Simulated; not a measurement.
## Static calculation, AuCClO

System: AuCClO, a cell derived from the structure in space group 59 by a strain and random displacements, 8 atoms in the cell.

Input (lattice in Å, positions in fractions of it; a bare `kind: paw` takes the build's default datasets)
```yaml
crystal:
  lattice:
    - [-6.312635, 0.088921, 0.028653]
    - [0.032437, 0.014605, -7.314765]
    - [0.10937, -7.735753, 0.015868]
  atoms:
    - { symbol: Au, position: [0.83792, 0.318693, 0.713329] }
    - { symbol: Au, position: [0.350776, 0.354901, 0.222332] }
    - { symbol: C, position: [0.848633, 0.052562, 0.725677] }
    - { symbol: C, position: [0.340154, 0.604861, 0.220212] }
    - { symbol: Cl, position: [0.346179, 0.05253, 0.217519] }
    - { symbol: Cl, position: [0.849392, 0.626937, 0.721906] }
    - { symbol: O, position: [0.856256, 0.90315, 0.716517] }
    - { symbol: O, position: [0.33761, 0.77636, 0.218615] }
kpoints:
  mp_grid: { grid: [2, 2, 2] }
hamiltonian:
  xc: r2scan
  pseudopotentials: { kind: paw }
scf:
  occupations: { method: fermi_dirac, width: 0.15 }
output:
  forces: true
  stress: true
basis:
  ecutwfc: 425
```

Level of theory: r²SCAN, plane waves, PAW datasets (generated soft set 1) in a development build.

What the run gave

```json
{
 "Pressure": "2.91 GPa",
 "Largest force": "13.886 eV/Å on O8",
 "Smearing term TS": "0.0 meV/atom",
 "Valence electrons": "72",
 "Irreducible k-points": "8",
 "CPU time": "about 20 core-seconds on a shared host"
}
```

```json
{"atom": "Au1", "Fx (eV/Å)": "-0.250", "Fy (eV/Å)": "-0.685", "Fz (eV/Å)": "0.682"}
{"atom": "Au2", "Fx (eV/Å)": "0.200", "Fy (eV/Å)": "0.099", "Fz (eV/Å)": "0.365"}
{"atom": "C3", "Fx (eV/Å)": "0.529", "Fy (eV/Å)": "0.372", "Fz (eV/Å)": "-6.237"}
{"atom": "C4", "Fx (eV/Å)": "-0.101", "Fy (eV/Å)": "-0.007", "Fz (eV/Å)": "-9.012"}
{"atom": "Cl5", "Fx (eV/Å)": "-0.228", "Fy (eV/Å)": "-0.024", "Fz (eV/Å)": "-5.256"}
{"atom": "Cl6", "Fx (eV/Å)": "0.244", "Fy (eV/Å)": "0.181", "Fz (eV/Å)": "6.295"}
{"atom": "O7", "Fx (eV/Å)": "-0.520", "Fy (eV/Å)": "0.135", "Fz (eV/Å)": "-0.718"}
{"atom": "O8", "Fx (eV/Å)": "0.126", "Fy (eV/Å)": "-0.070", "Fz (eV/Å)": "13.885"}
```

Stress tensor in GPa, compression positive:
```
-0.18 -0.05  0.16
-0.05 -0.30  0.09
 0.16  0.09  9.22
```

The stress includes the program's correction for the finite plane-wave basis.

The cutoff lies below the one recommended for these datasets. The k-mesh is modest, so these values aren't fully converged in k.
